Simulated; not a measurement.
**One structure, 3 elements: KSb, RbSb, CsSb**

Plane-wave DFT with scalar-relativistic PAW potentials, cutoff 420 eV, Γ-centred meshes chosen by cell and gap, Gaussian smearing with energies taken to zero width. Every cell was relaxed (cell and atoms) in a run of its own, within the symmetry of its start. Functional: PBE.

All members share space group Cmcm and the same sites; only the element on one set of sites changes (K, Rb, Cs). Members needn't be the stable form of their composition. Energies over the elements, where given, are against the elements' standard states in the same functional (H₂, N₂, O₂ and halogens uncorrected, Hg as a solid). The first member:

Space group Cmcm (No. 63). a = 5.585 Å, b = 12.521 Å, c = 4.613 Å, α = 90.00°, β = 90.00°, γ = 90.00°
```csv
atom,site,symmetry,x,y,z
K,4c,m2m,0.0000,0.1333,0.7500
Sb,4c,m2m,0.0000,0.4288,0.7500
```

| compound | V (Å³/atom) | a (Å) | b (Å) | c (Å) | energy over elements (eV/atom) |
| --- | --- | --- | --- | --- | --- |
| KSb | 40.32 | 5.585 | 12.521 | 4.613 | -0.418 |
| CsSb | 49.19 | 6.090 | 13.645 | 4.736 | -0.446 |

Predict the member with Rb.

V (Å³/atom) 44.55, a (Å) 5.826, b (Å) 13.071, c (Å) 4.680, energy over elements (eV/atom) -0.409. Interpolating linearly in period between K and Cs would give 44.76 Å³/atom (0.5 % too large), with -0.432 eV/atom over the elements. Over the whole series the volume grows at each step down the group; all are metallic on the mesh; binding against the elements is strongest for Cs.

Spin-orbit coupling is left out, which matters for the bands of heavy elements.

Cost: 7 timed runs behind this took 4.4 s to 7 min of wall time each (median 18 s), on one thread of Arm Neoverse V1 or Intel Xeon Platinum 8488C (Sapphire Rapids), where recorded. Launch command of the longest: `dft run input.yaml --threads 1 --pin off --max-ram 2560MiB --backend cpu --events-out ev --progress --plain --runs-dir out`. Some hosts were shared, and the program was a development build.
